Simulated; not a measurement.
In EuN (rock salt type) the Eu atom of the primitive cell, with all its periodic images, is moved by 0.02 Å along x.

```
Eu N
1.0
     0.00000    2.50500    2.50500
     2.50500    0.00000    2.50500
     2.50500    2.50500    0.00000
Eu N
1 1
Direct
  0.99601 0.00399 0.00399
  0.50000 0.50000 0.50000
```

Theory: development build, PBE, plane waves, PAW datasets (earlier set, tuned by hand).

Cutoff 870 eV; k-mesh 8×8×8 Γ-centred; Fermi–Dirac smearing of 0.1 eV; no spin polarisation; no spin–orbit coupling.

(1) What force results, and what does it mean for the zone-centre vibration?

## Answers

(1) The force on it along the displacement is -0.0249 eV/Å, a force constant of 1.25 eV/Å². The cell stands under a pressure of -7.1 GPa, which shifts the constant from its value at the relaxed volume. With the reduced mass of 12.82 u the zone-centre optical mode lies at 162 cm⁻¹ (4.87 THz) in this finite-step estimate.

```json
{"atom": "Eu1", "Fx (eV/Å)": "-0.0249", "Fy (eV/Å)": "0.0000", "Fz (eV/Å)": "0.0000"}
{"atom": "N2", "Fx (eV/Å)": "0.0249", "Fy (eV/Å)": "0.0000", "Fz (eV/Å)": "0.0000"}
```

The k-mesh is modest, so these values aren't fully converged in k. The open f shell is treated without spin here, so this is a model state and not the ground state.
